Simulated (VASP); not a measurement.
**Lu2Se3 in VASP: the effect of functional**

Lu2Se3:

```
CELL_PARAMETERS angstrom
4.05058 0.00000 0.00000
-2.02529 3.50791 0.00000
0.00000 0.00000 10.60520
ATOMIC_POSITIONS crystal
Lu 0.66667 0.33333 0.17519
Lu 0.33333 0.66667 0.82481
Se 0.66667 0.33333 0.69599
Se 0.33333 0.66667 0.30401
Se 0.00000 0.00000 0.00000
```

The cell was built by a generator and needn't be a form met in nature.

Alike in all runs:

| Property | Result |
| --- | --- |
| Program | VASP 6.6.1 |
| Task | band structure |
| Potentials or basis | VASP PAW PBE potentials, release 64 (Lu, Se) |
| Cutoff | 520 eV |
| k mesh | 6 × 6 × 3 |
| Occupations | fermi-dirac, width 0.05 eV |
| Spin | no spin polarisation |

Task: One run gave: gap on the mesh 1.92 eV; pressure 0.2 GPa; largest force 0.02 eV/Å. Which functional did it use?
A. BLYP
B. LDA
C. PW91
D. SCAN
E. AM05

Result: C.

| functional | gap on the mesh (eV) | pressure (GPa) | largest force (eV/Å) |
| --- | --- | --- | --- |
| LDA | 1.78 | -3.9 | 0.43 |
| PBE | 1.93 | 0.2 | 0.04 |
| PBEsol | 1.85 | -2.2 | 0.23 |
| RPBE | 2.01 | 2.0 | 0.20 |
| revPBE | 1.99 | 1.5 | 0.15 |
| BLYP | 2.00 | 2.8 | 0.23 |
| AM05 | 1.88 | -1.9 | 0.25 |
| PW91 | 1.92 | 0.2 | 0.02 |
| r2SCAN | 2.36 | -0.7 | 0.14 |
| SCAN | 2.32 | -1.6 | 0.26 |

Caveats: spin-orbit coupling is left out, which moves the levels of the heavy elements; the PAW data sets were made with another functional, which shifts forces and pressure a little (some runs); this functional lacks dispersion, which binds the layers, so the pressure and a relaxed spacing across them are unreliable (some runs).

A k mesh can miss the band edges.

Not every run made on this cell is shown here.

Run times: 10 timed runs behind this (inputs of 5 atoms) took 8.9 to 33 min of wall time each (median 9.6 min), on one MPI rank of Intel Xeon Platinum 8488C (Sapphire Rapids). Among them: PBE band structure, 8.9 min; LDA band structure, 9.4 min; BLYP band structure, 9.5 min; AM05 band structure, 9.6 min; RPBE band structure, 9.7 min; SCAN band structure, 33 min. Launch command: `mpirun -np 1 vasp_std > vasp.out`. Each time covers all that its run computed. The hosts were shared with other jobs.
